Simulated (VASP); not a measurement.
# MgTe (Imm2) in VASP: notebook

Runs on MgTe. Level: PBEsol. Tasks: single point.

Everything below comes from runs of VASP 6.6.1. Logs are shortened: lines on timing, memory, paths and dates and some standing lists are left out, and cuts for length are marked.

**1. The crystal as given**

Symmetry: Imm2, No. 44, orthorhombic system. Conventional cell: a = 4.520 Å, b = 4.589 Å, c = 6.489 Å, α = 90.00°, β = 90.00°, γ = 90.00°. Mg (site symmetry mm2) is surrounded by 4 Te at 2.79 to 2.80 Å. Te (site symmetry mm2) is surrounded by 4 Mg at 2.79 to 2.80 Å.

The cell comes from a database or a generator and needn't be the stable form of this composition.

**2. Single point, PBEsol**

File INCAR:

```
SYSTEM = MgTe
  ALGO = Normal
  EDIFF = 1E-7
  ENCUT = 520
  GGA = PS
  ISIF = 2
  ISMEAR = 0
  LASPH = .TRUE.
  LCHARG = .FALSE.
  LREAL = .FALSE.
  LWAVE = .FALSE.
  NBANDS = 16
  NELM = 100
  PREC = Accurate
  SIGMA = 0.02
```

File KPOINTS:

```
k-points
0
G
  6 4 6
  0 0 0
```

File POSCAR:

```
MgTe
1.0
    4.5885210561      0.0000000000      0.0000000000
    0.0000000000      6.4891487088      0.0000000000
    0.0000000000      0.0000000000      4.5198014749
Mg Te
2 2
Direct
    0.0000000000     -0.0014254812      0.0000000000
    0.5000000000      0.4985745188      0.5000000000
    0.0000000000      0.2514254812      0.5000000000
    0.5000000000      0.7514254812      0.0000000000
```

Potentials or basis: VASP PAW PBE potentials, release 64 (Mg, Te).

Command:

```bash
$ cat potpaw_PBE.64/Mg/POTCAR potpaw_PBE.64/Te/POTCAR > POTCAR
$ mpirun -np 1 vasp_std > vasp.out
```

OUTCAR:

```text
SYSTEM = MgTe
   EDIFF = 1E-7
   ENCUT = 520
   GGA = PS
   ISIF = 2
   ISMEAR = 0
   LASPH = .TRUE.
   LREAL = .FALSE.
   NELM = 100
   PREC = Accurate

 ion  position               nearest neighbor table
   1  0.000  0.999  0.000-   3 2.79   3 2.79   4 2.80   4 2.80
   2  0.500  0.499  0.500-   4 2.79   4 2.79   3 2.80   3 2.80
   3  0.000  0.251  0.500-   1 2.79   1 2.79   2 2.80   2 2.80
   4  0.500  0.751  0.000-   2 2.79   2 2.79   1 2.80   1 2.80

  LATTYP: Found a simple orthorhombic cell.
 ALAT       =     4.5198014749
 B/A-ratio  =     1.0152041150
 C/A-ratio  =     1.4357154280

  Lattice vectors:

 A1 = (   0.0000000000,   0.0000000000,   4.5198014749)
 A2 = (   4.5885210561,   0.0000000000,   0.0000000000)
 A3 = (   0.0000000000,   6.4891487088,   0.0000000000)

Analysis of symmetry for initial positions (statically):
=====================================================================
 Subroutine PRICEL returns following result:

  LATTYP: Found a body centered orthorhombic cell.
 ALAT       =     4.5198014749
 B/A-ratio  =     1.0152041150
 C/A-ratio  =     1.4357154280

  Lattice vectors:

 A1 = (  -2.2942605280,  -3.2445743544,  -2.2599007375)
 A2 = (   2.2942605280,  -3.2445743544,   2.2599007375)
 A3 = (  -2.2942605280,   3.2445743544,   2.2599007375)

   2 primitive cells build up your supercell.

 Routine SETGRP: Setting up the symmetry group for a
 simple orthorhombic supercell.

 Subroutine GETGRP returns: Found  4 space group operations
 (whereof  4 operations were pure point group operations)
 out of a pool of  8 trial point group operations.

The static configuration has the point symmetry C_2v.

Analysis of symmetry for dynamics (positions and initial velocities):
=====================================================================
 Subroutine PRICEL returns following result:

  LATTYP: Found a body centered orthorhombic cell.
 ALAT       =     4.5198014749
 B/A-ratio  =     1.0152041150
 C/A-ratio  =     1.4357154280

  Lattice vectors:

 A1 = (  -2.2942605280,  -3.2445743544,  -2.2599007375)
 A2 = (   2.2942605280,  -3.2445743544,   2.2599007375)
 A3 = (  -2.2942605280,   3.2445743544,   2.2599007375)

   2 primitive cells build up your supercell.
[... 106 lines left out ...]
   ENCUT  =  520.0 eV  38.22 Ry    6.18 a.u.   8.53 12.07  8.40*2*pi/ulx,y,z
   NELM   =    100;   NELMIN=  2; NELMDL= -5     # of ELM steps
   EDIFF  = 0.1E-06   stopping-criterion for ELM
   LREAL  =      F    real-space projection
   EDIFFG = 0.1E-05   stopping-criterion for IOM
   NSW    =      0    number of steps for IOM
   IBRION =     -1    ionic relax: 0-MD 1-quasi-New 2-CG
   NFREE  =      0    steps in history (QN), initial steepest desc. (CG)
   ISIF   =      2    stress and relaxation
   ISYM   =      2    0-nonsym 1-usesym 2-fastsym
   POTIM  = 0.5000    time-step for ionic-motion
   TEBEG  =    0.0;   TEEND  =   0.0 temperature during run
   PSTRESS=    0.0 pullay stress
   NELECT =      16.0000    total number of electrons
   NUPDOWN=      -1.0000    fix difference up-down
   EMIN   =  10.00;   EMAX   =-10.00  energy-range for DOS
   EFERMI =   0.00;   METHOD = LEGACY
   ISMEAR =     0;   SIGMA  =   0.02  broadening in eV -4-tet -1-fermi 0-gaus
   EFERMI_NEDOS =   21; number of points for ismear=-14 and -15
   IALGO  =     38    algorithm
   IMIX   =      4    mixing-type and parameters
     AMIX     =   0.40;   BMIX     =  1.00
     AMIX_MAG =   1.60;   BMIX_MAG =  1.00
  volume/ion in A,a.u.               =      33.64       227.05
  Fermi-wavevector in a.u.,A,eV,Ry     =   0.804986  1.521203  8.816604  0.648002
  Thomas-Fermi vector in A             =   1.913146
   LORBIT       =      0    0 simple, 1 ext, 2 COOP (PROOUT), +10 PAW based schemes
   GGA     = PS    functional components
   LHFCALC =     F    Hartree Fock is set to
   AEXX    =    0.0000 exact exchange contribution
   IVDW    =     0    specifies the selected vdW correction
   LEPSILON=     F    determine dielectric tensor
   LRPA    =     F    only Hartree local field effects (RPA)
 non-spin polarized calculation
 Gauss-broadening in eV      SIGMA  =   0.02
  energy-cutoff  :      520.00
  volume of cell :      134.58
 maximum number of plane-waves:      3654
 NGX is ok and might be reduce to    36
   NGX = 17   NGY = 25   NGZ = 17

 number of electron      16.0000002 magnetization

 Free energy of the ion-electron system (eV)
  ---------------------------------------------------
  ext. energy  EPLUGINS =         0.00000000
  ---------------------------------------------------
  free energy    TOTEN  =       -13.78217277 eV

  energy without entropy =      -13.78217277  energy(sigma->0) =      -13.78217277

 E-fermi :   1.9787     XC(G=0):  -8.0131

 val. band max:        1.8563783082   @ k =   0.0000   0.0000   0.0000
 cond. band min:       4.1124947489   @ k =   0.0000   0.0000   0.0000
 fundamental gap:      2.2561164407
 Fermi energy:         1.9786925645

 k-point     1 :       0.0000    0.0000    0.0000
  band No.  band energies     occupation
      1      -8.4208      2.00000
      2      -7.6335      2.00000
      3      -1.2893      2.00000
      4       0.5676      2.00000
      5       0.6935      2.00000
      6       1.7637      2.00000
[... 433 lines left out ...]
      3      -1.3322      2.00000
      4      -1.3322      2.00000
      5       0.8051      2.00000
      6       0.8051      2.00000
[... 8 lines left out ...]
     15       9.2579      0.00000
     16       9.2579      0.00000

 [... further k-points ...]

------------------------ aborting loop because EDIFF is reached ----------------------------------------

  FORCE on cell =-STRESS in cart. coord.  units (eV):
  Direction    XX          YY          ZZ          XY          YZ          ZX
  --------------------------------------------------------------------------------------
  -------------------------------------------------------------------------------------
  Total       -0.4029249     -0.2960759      0.0255765      0.0000000      0.0000000      0.0000000
  in kB       -4.7968359     -3.5247950      0.3044891      0.0000000      0.0000000      0.0000000
  external PRESSURE =      -2.6723806 kB  Pullay stress =       0.0000000 kB

 VOLUME and BASIS-vectors are now :
 -----------------------------------------------------------------------------
  energy-cutoff  :      520.00
  volume of cell :      134.58
      direct lattice vectors                 reciprocal lattice vectors
     4.588521056  0.000000000  0.000000000     0.217935145  0.000000000  0.000000000
     0.000000000  6.489148709  0.000000000     0.000000000  0.154103419  0.000000000
     0.000000000  0.000000000  4.519801475     0.000000000  0.000000000  0.221248656

 POSITION                                       TOTAL-FORCE (eV/Angst)
 -----------------------------------------------------------------------------------
      0.00000      6.47990      0.00000         0.000000     -0.000177      0.000000
      2.29426      3.23532      2.25990         0.000000     -0.000177      0.000000
      0.00000      1.63154      2.25990         0.000000      0.000177      0.000000
      2.29426      4.87611      0.00000        -0.000000      0.000177      0.000000
 -----------------------------------------------------------------------------------
    total drift:                               -0.000000     -0.000692     -0.000000

  FREE ENERGIE OF THE ION-ELECTRON SYSTEM (eV)
  ---------------------------------------------------
  free  energy   TOTEN  =       -13.7821727656 eV

  energy  without entropy=      -13.7821727656  energy(sigma->0) =      -13.78217277
```

Wall time 62 s (1 thread of AMD EPYC 7R43 (Zen 3), shared host); peak memory 0.26 GiB.

What came out:

```yaml
Free_energy: -13.7822 eV
Pressure: -0.3 GPa
Band_gap_on_the_k_mesh: 2.26 eV
```

Stress tensor (GPa, compression positive):
```
-0.48  0.00  0.00
 0.00 -0.35  0.00
 0.00  0.00  0.03
```

Levels at points of the mesh, in eV from the valence-band top:
| k point | band 5 | band 6 | band 7 | band 8 | band 9 | band 10 | band 11 | band 12 |
| --- | --- | --- | --- | --- | --- | --- | --- | --- |
| (0.00, 0.00, 0.00) | -1.16 | -0.09 | -0.07 | 0.00 | 2.26 | 2.66 | 3.46 | 5.29 |
| (0.50, 0.00, 0.00) | -1.66 | -1.66 | -0.43 | -0.43 | 4.28 | 4.28 | 5.58 | 5.58 |
| (0.00, 0.50, 0.00) | -0.78 | -0.78 | -0.66 | -0.66 | 3.80 | 3.80 | 4.12 | 4.12 |
| (0.50, 0.50, 0.00) | -0.49 | -0.49 | -0.41 | -0.41 | 3.13 | 3.13 | 5.39 | 5.39 |
| (0.00, 0.00, 0.50) | -1.63 | -1.63 | -0.52 | -0.52 | 4.16 | 4.16 | 5.52 | 5.52 |
| (0.50, 0.00, 0.50) | -1.26 | -1.26 | -1.26 | -1.26 | 2.65 | 2.65 | 3.40 | 3.40 |
| (0.00, 0.50, 0.50) | -0.50 | -0.50 | -0.50 | -0.50 | 3.06 | 3.06 | 5.37 | 5.37 |
| (0.50, 0.50, 0.50) | -1.96 | -1.96 | -1.53 | -1.53 | 4.37 | 4.37 | 5.53 | 5.53 |

Caveat: the PAW data sets were made with another functional, which shifts forces and pressure a little; spin-orbit coupling is left out, which moves the levels of the heavy elements. As with any semilocal functional, this PBEsol gap is likely too small.

**3. Single point, PBEsol**

This run uses another cell than the first one, of 33.58 Å³/atom, 0.998 times its volume.

File INCAR:

```
SYSTEM = MgTe
  PREC = Accurate
  ENCUT = 520
  EDIFF = 1E-6
  ISMEAR = 0
  SIGMA = 0.02
  LREAL = .False.
  LASPH = .True.
  NELM = 100
  ALGO = Normal
  ISIF = 2
  LWAVE = .False.
  LCHARG = .False.
  GGA = PS
  NBANDS = 16
```

File KPOINTS:

```
regular mesh
0
Gamma
  6 4 6
  0 0 0
```

File POSCAR:

```
MgTe
1.0
    4.5885210561      0.0000000000      0.0000000000
    0.0000000000      6.4891487088      0.0000000000
    0.0000000000      0.0000000000      4.5106501133
Mg Te
2 2
Direct
    0.0000000000      0.0000000000      0.0000000000
    0.5000000000      0.5000000000      0.5000000000
    0.0000000000      0.2500000000      0.5000000000
    0.5000000000      0.7500000000      0.0000000000
```

Potentials or basis: VASP PAW PBE potentials, release 64 (Mg, Te).

Command:

```bash
$ cat potpaw_PBE.64/Mg/POTCAR potpaw_PBE.64/Te/POTCAR > POTCAR
$ mpirun -np 1 vasp_std > vasp.out
```

OUTCAR:

```text
SYSTEM = MgTe
   PREC = Accurate
   ENCUT = 520
   EDIFF = 1E-6
   ISMEAR = 0
   LREAL = .False.
   LASPH = .True.
   NELM = 100
   ISIF = 2
   GGA = PS

 ion  position               nearest neighbor table
   1  0.000  0.000  0.000-   3 2.78   3 2.78   4 2.81   4 2.81
   2  0.500  0.500  0.500-   4 2.78   4 2.78   3 2.81   3 2.81
   3  0.000  0.250  0.500-   1 2.78   1 2.78   2 2.81   2 2.81
   4  0.500  0.750  0.000-   2 2.78   2 2.78   1 2.81   1 2.81

  LATTYP: Found a simple orthorhombic cell.
 ALAT       =     4.5106501133
[... 678 lines left out ...]
  --------------------------------------------------------------------------------------
  -------------------------------------------------------------------------------------
  Total       -0.5701866     -0.2256625      0.3530890      0.0000000      0.0000000      0.0000000
  in kB       -6.8018648     -2.6919713      4.2120660      0.0000000      0.0000000      0.0000000
  external PRESSURE =      -1.7605901 kB  Pullay stress =       0.0000000 kB

 VOLUME and BASIS-vectors are now :
 -----------------------------------------------------------------------------
  energy-cutoff  :      520.00
  volume of cell :      134.31
      direct lattice vectors                 reciprocal lattice vectors
     4.588521056  0.000000000  0.000000000     0.217935145  0.000000000  0.000000000
     0.000000000  6.489148709  0.000000000     0.000000000  0.154103419  0.000000000
     0.000000000  0.000000000  4.510650113     0.000000000  0.000000000  0.221697532

 POSITION                                       TOTAL-FORCE (eV/Angst)
 -----------------------------------------------------------------------------------
      0.00000      0.00000      0.00000         0.000000     -0.089469      0.000000
      2.29426      3.24457      2.25533         0.000000     -0.089469     -0.000000
      0.00000      1.62229      2.25533        -0.000000      0.089469      0.000000
      2.29426      4.86686      0.00000         0.000000      0.089469     -0.000000
 -----------------------------------------------------------------------------------
    total drift:                               -0.000000     -0.000270     -0.000000

  FREE ENERGIE OF THE ION-ELECTRON SYSTEM (eV)
  ---------------------------------------------------
  free  energy   TOTEN  =       -13.7801434562 eV

  energy  without entropy=      -13.7801434562  energy(sigma->0) =      -13.78014346
```

OSZICAR:

```text
N       E                     dE             d eps       ncg     rms          rms(c)
DAV:   1     0.543724362116E+02    0.54372E+02   -0.53291E+03  1536   0.760E+02
DAV:   2    -0.952302305208E+01   -0.63895E+02   -0.58115E+02  2112   0.112E+02
DAV:   3    -0.141276255975E+02   -0.46046E+01   -0.45850E+01  2064   0.325E+01
DAV:   4    -0.142135800589E+02   -0.85954E-01   -0.85950E-01  2008   0.534E+00
DAV:   5    -0.142147262325E+02   -0.11462E-02   -0.11462E-02  2080   0.587E-01    0.386E+00
DAV:   6    -0.138454830940E+02    0.36924E+00   -0.39332E-01  1728   0.257E+00    0.252E+00
DAV:   7    -0.137789199038E+02    0.66563E-01   -0.27694E-01  1936   0.213E+00    0.119E+00
DAV:   8    -0.137801483922E+02   -0.12285E-02   -0.15022E-02  1680   0.594E-01    0.183E-01
DAV:   9    -0.137800021871E+02    0.14621E-03   -0.56805E-04  1936   0.134E-01    0.100E-01
DAV:  10    -0.137801475760E+02   -0.14539E-03   -0.18188E-04  1776   0.666E-02    0.145E-02
DAV:  11    -0.137801426778E+02    0.48982E-05   -0.27970E-05  1992   0.225E-02    0.106E-02
DAV:  12    -0.137801434562E+02   -0.77844E-06   -0.32805E-06  1768   0.897E-03
   1 F= -.13780143E+02 E0= -.13780143E+02  d E =-.296933E-25
```

stdout:

```text
POSCAR found type information on POSCAR MgTe
 POSCAR found :  2 types and       4 ions
 scaLAPACK will be used
 -----------------------------------------------------------------------------
|                                                                             |
|                                                                             |
|     You enforced a specific xc type in the INCAR file but a different       |
|     I HOPE YOU KNOW WHAT YOU ARE DOING!                                     |
|                                                                             |
 -----------------------------------------------------------------------------

 LDA part: xc-table for (Slater+PW92), standard interpolation
 POSCAR, INCAR and KPOINTS ok, starting setup
 FFT: planning ... GRIDC
 FFT: planning ... GRID_SOFT
 FFT: planning ... GRID
 WAVECAR not read
 entering main loop
```

Run time: 62 s. Hardware: 1 thread of AMD EPYC 7R43 (Zen 3), shared host; peak memory 0.26 GiB.

What came out:

```yaml
Free_energy: -13.7801 eV
Pressure: -0.2 GPa
Largest_force: 0.089 eV/Å
Band_gap_on_the_k_mesh: 2.28 eV
```

Forces in eV/Å, atoms in the order of the input:
```
Mg   0.000 -0.089  0.000
Mg   0.000 -0.089  0.000
Te   0.000  0.089  0.000
Te   0.000  0.089  0.000
```

Caveat: the PAW data sets were made with another functional, which shifts forces and pressure a little; spin-orbit coupling is left out, which moves the levels of the heavy elements.
